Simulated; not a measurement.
Molecular dynamics of BN

Input:

```yaml
accuracy: low
crystal:
  lattice:
    - [7.53, 0.0, 0.0]
    - [-3.765, 6.521171, 0.0]
    - [0.0, 0.0, 12.0]
  atoms:
    - { symbol: B, position: [0.0, 0.0, 0.08333333] }
    - { symbol: "N", position: [0.22222222, 0.11111111, 0.08333333] }
    - { symbol: B, position: [1.0e-08, 0.33333334, 0.08333333] }
    - { symbol: "N", position: [0.22222223, 0.44444445, 0.08333333] }
    - { symbol: B, position: [1.0e-08, 0.66666668, 0.08333333] }
    - { symbol: "N", position: [0.22222223, 0.7777778, 0.08333333] }
    - { symbol: B, position: [0.33333333, 0.0, 0.08333333] }
    - { symbol: "N", position: [0.55555555, 0.11111111, 0.08333333] }
    - { symbol: B, position: [0.33333333, 0.33333334, 0.08333333] }
    - { symbol: "N", position: [0.55555555, 0.44444445, 0.08333333] }
    - { symbol: B, position: [0.33333334, 0.66666668, 0.08333333] }
    - { symbol: "N", position: [0.55555556, 0.7777778, 0.08333333] }
    - { symbol: B, position: [0.66666665, 0.0, 0.08333333] }
    - { symbol: "N", position: [0.88888887, 0.11111111, 0.08333333] }
    - { symbol: B, position: [0.66666666, 0.33333334, 0.08333333] }
    - { symbol: "N", position: [0.88888888, 0.44444445, 0.08333333] }
    - { symbol: B, position: [0.66666667, 0.66666668, 0.08333333] }
    - { symbol: "N", position: [0.88888889, 0.7777778, 0.08333333] }
basis:
  ecutwfc: 500.0
kpoints:
  mp_grid: { grid: [2, 2, 1] }
hamiltonian:
  xc: r2scan
  dispersion: d3bj
scf:
  occupations: { method: fermi_dirac, width: 0.05 }
  lower_state_search: "off"
md:
  timestep: 1
  n_steps: 120
  ensemble: nvt_nose_hoover
  temperature: 500.0
  initial_velocities: maxwell_boltzmann
  seed: 24661
  nose_hoover: { tau: 200.0, chain_length: 3 }
```

Command:

```bash
$ dft run input.yaml --threads 2 --pin off --max-ram 5120MiB --backend cpu --events-out ev --progress --plain --runs-dir out
```

It starts from a relaxed structure.

Output, in part (step lines):

```
md step     0: t =     0.00 fs  T =   500.0 K  F+E_penalty+E_count = -4897.29106327 eV  E_kin = 1.098710 eV  conserved = -4896.19235327 eV  (8 SCF iters)
md step     1: t =     1.00 fs  T =   484.8 K  F+E_penalty+E_count = -4897.25730097 eV  E_kin = 1.065274 eV  conserved = -4896.19202760 eV  (7 SCF iters)
md step     2: t =     2.00 fs  T =   441.9 K  F+E_penalty+E_count = -4897.16201517 eV  E_kin = 0.971120 eV  conserved = -4896.19089709 eV  (7 SCF iters)
md step     3: t =     3.00 fs  T =   379.7 K  F+E_penalty+E_count = -4897.02346389 eV  E_kin = 0.834292 eV  conserved = -4896.18918110 eV  (7 SCF iters)
md step     4: t =     4.00 fs  T =   310.2 K  F+E_penalty+E_count = -4896.86898270 eV  E_kin = 0.681735 eV  conserved = -4896.18727187 eV  (7 SCF iters)
md step     5: t =     5.00 fs  T =   247.2 K  F+E_penalty+E_count = -4896.72876442 eV  E_kin = 0.543163 eV  conserved = -4896.18564966 eV  (4 SCF iters)
md step     6: t =     6.00 fs  T =   201.9 K  F+E_penalty+E_count = -4896.62835367 eV  E_kin = 0.443694 eV  conserved = -4896.18473929 eV  (3 SCF iters)
md step     7: t =     7.00 fs  T =   180.9 K  F+E_penalty+E_count = -4896.58209086 eV  E_kin = 0.397455 eV  conserved = -4896.18475405 eV  (3 SCF iters)
[... lines left out ...]
md step   120: t =   120.00 fs  T =   175.6 K  F+E_penalty+E_count = -4896.47052745 eV  E_kin = 0.385965 eV  conserved = -4896.18721354 eV  (7 SCF iters)
```

The steps, from the saved trajectory:

```
time (fs)  T (K)  potential energy less start (eV)  conserved less start (meV/atom)
        0    500                             0.000                             0.00
        4    310                             0.422                             0.28
        8    184                             0.701                             0.37
       12    281                             0.485                             0.12
       16    213                             0.637                             0.26
       20    172                             0.729                             0.35
       24    293                             0.461                             0.14
       28    265                             0.525                             0.20
       32    174                             0.729                             0.35
       36    252                             0.555                             0.19
       40    269                             0.521                             0.17
       44    172                             0.737                             0.32
       48    202                             0.672                             0.26
       52    261                             0.544                             0.16
       56    208                             0.665                             0.29
       60    229                             0.622                             0.28
       64    315                             0.435                             0.19
       68    327                             0.416                             0.23
       72    309                             0.461                             0.25
       76    301                             0.482                             0.22
       80    253                             0.592                             0.24
       84    197                             0.720                             0.31
       88    251                             0.607                             0.26
       92    333                             0.430                             0.20
       96    330                             0.446                             0.23
      100    281                             0.560                             0.27
      104    263                             0.607                             0.28
      108    287                             0.559                             0.22
      112    255                             0.635                             0.25
      116    199                             0.765                             0.27
      120    176                             0.821                             0.29
```

The run went to its last step. The conserved energy stayed within 0.43 meV per atom of its start (net change 0.29 meV per atom), so the integration is sound. The mean temperature of the second half is 45 % below the set value. A run of 0.12 ps of so small a system gives no equilibrium averages. Limits of this set-up: slab without dipole correction, a typed lattice constant that wasn't relaxed here, low accuracy level.

Mean squared displacements from the first frame to the last, about the centre of mass: B 0.01 Å², N 0.02 Å².

Last frame:

```xyz
18
Lattice="7.5300 0.0000 0.0000 -3.7650 6.5212 0.0000 0.0000 0.0000 12.0000" Properties=species:S:1:pos:R:3
B 0.033 0.052 0.945
N 1.259 0.676 0.990
B -1.312 2.232 0.920
N -0.042 2.863 1.048
B -2.524 4.402 1.107
N -1.264 5.049 1.220
B 2.554 -0.026 1.074
N 3.804 0.698 1.104
B 1.246 2.130 0.948
N 2.491 2.850 0.835
B 0.022 4.353 1.137
N 1.264 5.046 1.027
B 5.055 -0.032 1.036
N 6.274 0.736 0.910
B 3.769 2.176 0.902
N 4.953 2.962 0.873
B 2.543 4.366 0.916
N 3.780 5.137 1.005
```

The run took 14 min on 2 threads of Intel(R) Xeon(R) CPU @ 2.80GHz (Skylake/Cascade Lake) (shared host), peak memory 1.5 GiB.
